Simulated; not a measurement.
# Cu27H5C4N slab: levels of theory, part 2 of 2

The task, for Cu27H5C4N slab: compare levels of theory; the runs are relaxing the atoms and single point.

DFT PBE+D3(BJ), scalar-relativistic, plane waves, PAW, and further levels as typed in the inputs. Earlier steps stand in the parts before.

### Step 4. Single point: r2SCAN+rVV10

It takes the final geometry of step 2.

File input.yaml:

```yaml
crystal:
  lattice:
    - [7.668573042, 0.0, 0.0]
    - [3.834286521, 6.6411790651, 0.0]
    - [0.0, 0.0, 22.1742424462]
  atoms:
    - { symbol: Cu, position: [0.1111111111, 0.1111111111, 0.4058763235] }
    - { symbol: Cu, position: [0.4444444444, 0.1111111111, 0.4058763235] }
    - { symbol: Cu, position: [0.7777777778, 0.1111111111, 0.4058763235] }
    - { symbol: Cu, position: [0.1111111111, 0.4444444444, 0.4058763235] }
    - { symbol: Cu, position: [0.4444444444, 0.4444444444, 0.4058763235] }
    - { symbol: Cu, position: [0.7777777778, 0.4444444444, 0.4058763235] }
    - { symbol: Cu, position: [0.1111111111, 0.7777777778, 0.4058763235] }
    - { symbol: Cu, position: [0.4444444444, 0.7777777778, 0.4058763235] }
    - { symbol: Cu, position: [0.7777777778, 0.7777777778, 0.4058763235] }
    - { symbol: Cu, position: [-0.1102321162, 0.2216805013, 0.4967781665] }
    - { symbol: Cu, position: [0.2224660909, 0.2227593924, 0.4979044185] }
    - { symbol: Cu, position: [0.5544695434, 0.2221364813, 0.49783984] }
    - { symbol: Cu, position: [-0.1110191292, 0.5550425562, 0.4975367734] }
    - { symbol: Cu, position: [0.2229887476, 0.554915761, 0.4986199508] }
    - { symbol: Cu, position: [0.5544380963, 0.5564294384, 0.4978635553] }
    - { symbol: Cu, position: [-0.110938424, 0.889051032, 0.4975751485] }
    - { symbol: Cu, position: [0.2224124504, 0.8877526357, 0.4978278586] }
    - { symbol: Cu, position: [0.5552175798, 0.8889015938, 0.4976695817] }
    - { symbol: Cu, position: [-0.0008671499, 0.0010029973, 0.5893070595] }
    - { symbol: Cu, position: [0.3332223246, -0.0005333032, 0.5893325661] }
    - { symbol: Cu, position: [0.667317309, -0.0014055435, 0.589499952] }
    - { symbol: Cu, position: [-0.0010842719, 0.3329802193, 0.5893759113] }
    - { symbol: Cu, position: [0.3330608402, 0.3308581563, 0.5909336628] }
    - { symbol: Cu, position: [0.6705010519, 0.3311751919, 0.5872030663] }
    - { symbol: Cu, position: [-0.0026247823, 0.66760117, 0.5890878185] }
    - { symbol: Cu, position: [0.332623383, 0.6686328341, 0.5908044389] }
    - { symbol: Cu, position: [0.6672896142, 0.6668509829, 0.5895289288] }
    - { symbol: "N", position: [0.5872300221, 0.3970925828, 0.7167252175] }
    - { symbol: C, position: [0.4391032885, 0.5965528271, 0.7138078959] }
    - { symbol: C, position: [0.2545717126, 0.6032205706, 0.7122891636] }
    - { symbol: C, position: [0.2949631722, 0.3998101876, 0.7125943444] }
    - { symbol: C, position: [0.5030037945, 0.2756713799, 0.714548108] }
    - { symbol: H, position: [0.7362068189, 0.3470996581, 0.7103333079] }
    - { symbol: H, position: [0.4755119293, 0.7160548941, 0.7147664909] }
    - { symbol: H, position: [0.1077466777, 0.7385860173, 0.7122352795] }
    - { symbol: H, position: [0.1850974615, 0.3501529849, 0.7132666114] }
    - { symbol: H, position: [0.5958584663, 0.113014932, 0.7151702356] }
scf:
  occupations: { method: gaussian, width: 0.1 }
output:
  forces: true
hamiltonian:
  xc: r2scan
  dispersion: rvv10
kpoints:
  mp_grid: { grid: [4, 4, 1] }
efield:
  axis: 3
  dipole_correction: true
```

The run is started by

```sh
$ dft run input.yaml --threads 8 --pin off --max-ram 15360MiB --backend cpu --events-out ev --progress --plain --runs-dir out
```

What it wrote, shortened:

```text
Warning: RAYON_NUM_THREADS=8 ignored (pool sized by the plan → 8); use --threads N
[...]
Pseudopotentials: kind: paw
Pseudopotential: Cu, paw, valence charge 19, recommended cutoff 500 eV (meta_gga), Cu.paw
Pseudopotential: N, paw, valence charge 5, recommended cutoff 500 eV (meta_gga), N.paw
Pseudopotential: C, paw, valence charge 4, recommended cutoff 500 eV (meta_gga), C.paw
Pseudopotential: H, paw, valence charge 1, recommended cutoff 500 eV (meta_gga), H.paw
Functional definition: r2SCAN+rVV10
[...]
Crystal: 37 atoms, lattice volume = 1129.298 Å³
Basis set: ecut = 500 eV, 28485 PW (Γ), exchange–correlation on 256×256×768 points (64 copies of the dense FFT grid, shifted against one another)
Bands: 307, of which v1, the nominal top of the filled ones, is band 270 counted from 1 (269 counted from 0)
Symmetry: 1 space group operations
[...]
SCF converged after 15 iterations
Free energy (F): -180473.705269 eV
[...]
E sigma→0 (E₀):  -180473.634570 eV
Entropy (-TS):   -0.141398 eV (-3.822 meV/atom)
Fermi energy:    2.224304 eV
Dipole field:    D = 0.053680 V/Å  (p = 0.335013 e·Å, saw-weighted, corrected)
Work function:   Φ+ = 3.6800 eV   Φ− = 4.8703 eV
Levels:          The Fermi level and band energies are counted from a zero that moves with the ramp; work functions are not
[...]
--- Forces (eV/Å), atoms counted from 1 ---
  atom   1  Cu     0.01864596    -0.00683224     0.15719138
  atom   2  Cu    -0.00112993    -0.00191294     0.16477348
  atom   3  Cu    -0.01817683    -0.00110242     0.15167160
  atom   4  Cu     0.00563454     0.00071713     0.18877708
  atom   5  Cu     0.00070015     0.00316721     0.17358870
  atom   6  Cu    -0.00915908     0.01637529     0.15129706
  atom   7  Cu     0.00110390    -0.01083800     0.19165918
  atom   8  Cu     0.00284267    -0.00365673     0.16431908
[...]
```

It took 6.8 min on 8 threads of Arm Neoverse N1, shared host; peak memory 11 GiB.

### Step 5. Single point: r2SCAN

It takes the final geometry of step 2.

input.yaml: that of step 4 with these lines changed.

```diff
@@ -49,3 +49,2 @@
   xc: r2scan
-  dispersion: rvv10
 kpoints:
```

The run is started by

```sh
$ dft run input.yaml --threads 8 --pin off --max-ram 15360MiB --backend cpu --events-out ev --progress --plain --runs-dir out
```

What it wrote, shortened:

```text
Warning: RAYON_NUM_THREADS=8 ignored (pool sized by the plan → 8); use --threads N
[...]
[... 5 set-up lines as earlier in the session ...]
Functional definition: r2SCAN
[...]
Crystal: 37 atoms, lattice volume = 1129.298 Å³
Basis set: ecut = 500 eV, 28485 PW (Γ), exchange–correlation on 240×240×648 points (64 copies of the dense FFT grid, shifted against one another)
Bands: 307, of which v1, the nominal top of the filled ones, is band 270 counted from 1 (269 counted from 0)
[... 1 set-up line as earlier in the session ...]
[...]
SCF converged after 15 iterations
Free energy (F): -180504.523789 eV
[...]
E sigma→0 (E₀):  -180504.453315 eV
Entropy (-TS):   -0.140948 eV (-3.809 meV/atom)
Fermi energy:    2.266582 eV
Dipole field:    D = 0.052597 V/Å  (p = 0.328255 e·Å, saw-weighted, corrected)
Work function:   Φ+ = 3.6342 eV   Φ− = 4.8005 eV
Levels:          The Fermi level and band energies are counted from a zero that moves with the ramp; work functions are not
[...]
--- Forces (eV/Å), atoms counted from 1 ---
  atom   1  Cu     0.01856391    -0.00687798     0.10756690
  atom   2  Cu    -0.00130883    -0.00204124     0.11460379
  atom   3  Cu    -0.01794030    -0.00124158     0.10122279
  atom   4  Cu     0.00543541     0.00078343     0.13858516
  atom   5  Cu     0.00051088     0.00318593     0.12363209
  atom   6  Cu    -0.00880246     0.01638069     0.10076757
  atom   7  Cu     0.00105685    -0.01069181     0.14142412
  atom   8  Cu     0.00291073    -0.00341754     0.11408912
[...]
```

Run time: 5.2 min. Hardware: 8 threads of Arm Neoverse N1, shared host; peak memory 11 GiB.

### Step 6. Single point: PBE+D4

It takes the final geometry of step 2.

input.yaml: that of step 5 with these lines changed.

```diff
@@ -48,3 +48,4 @@
 hamiltonian:
-  xc: r2scan
+  xc: pbe
+  dispersion: d4
 kpoints:
```

The run is started by

```sh
$ dft run input.yaml --threads 8 --pin off --max-ram 15360MiB --backend cpu --events-out ev --progress --plain --runs-dir out
```

What it wrote, shortened:

```text
Warning: RAYON_NUM_THREADS=8 ignored (pool sized by the plan → 8); use --threads N
[...]
[... 6 set-up lines as earlier in the session ...]
[...]
Crystal: 37 atoms, lattice volume = 1129.298 Å³
Basis set: ecut = 420 eV, 22005 PW (Γ), exchange–correlation on 108×108×300 points (8 copies of the dense FFT grid, shifted against one another)
Bands: 307, of which v1, the nominal top of the filled ones, is band 270 counted from 1 (269 counted from 0)
[... 2 set-up lines as earlier in the session ...]
[...]
SCF converged after 15 iterations
Free energy (F): -180350.151424 eV
[...]
E sigma→0 (E₀):  -180350.078872 eV
Entropy (-TS):   -0.145103 eV (-3.922 meV/atom)
Fermi energy:    2.332262 eV
Dipole field:    D = 0.049795 V/Å  (p = 0.310764 e·Å, saw-weighted, corrected)
Work function:   Φ+ = 3.6586 eV   Φ− = 4.7627 eV
Levels:          The Fermi level and band energies are counted from a zero that moves with the ramp; work functions are not
[...]
--- Forces (eV/Å), atoms counted from 1 ---
  atom   1  Cu     0.02089393    -0.00905627     0.00215490
  atom   2  Cu    -0.00039011    -0.00116858     0.01159110
  atom   3  Cu    -0.02104693    -0.00045492    -0.00432483
  atom   4  Cu     0.00987094     0.00217877     0.03755452
  atom   5  Cu    -0.00195794     0.00373797     0.02530036
  atom   6  Cu    -0.01077567     0.01865836    -0.00499327
  atom   7  Cu     0.00197524    -0.01525957     0.03955557
  atom   8  Cu     0.00221314    -0.00429303     0.01051139
[...]
```

Wall time 2.7 min (8 threads of Arm Neoverse N1, shared host); peak memory 10 GiB.

### Step 7. The runs side by side

What follows sums up all 2 parts.

| step | level | energy (eV) | gap on the mesh (eV) | time |
| --- | --- | --- | --- | --- |
| 2 | PBE+D3(BJ) | -180349.691 | 0.00 | 79 min |
| 3 | PBE | -180338.167 | n/a | 2.7 min |
| 4 | r2SCAN+rVV10 | -180473.635 | n/a | 6.8 min |
| 5 | r2SCAN | -180504.453 | n/a | 5.2 min |
| 6 | PBE+D4 | -180350.079 | n/a | 2.7 min |

Totals of different systems or levels have different zeros; only balanced differences at one level mean anything.

In words: The final runs have no spin polarisation, so no magnetic state was tried and one may lie lower.
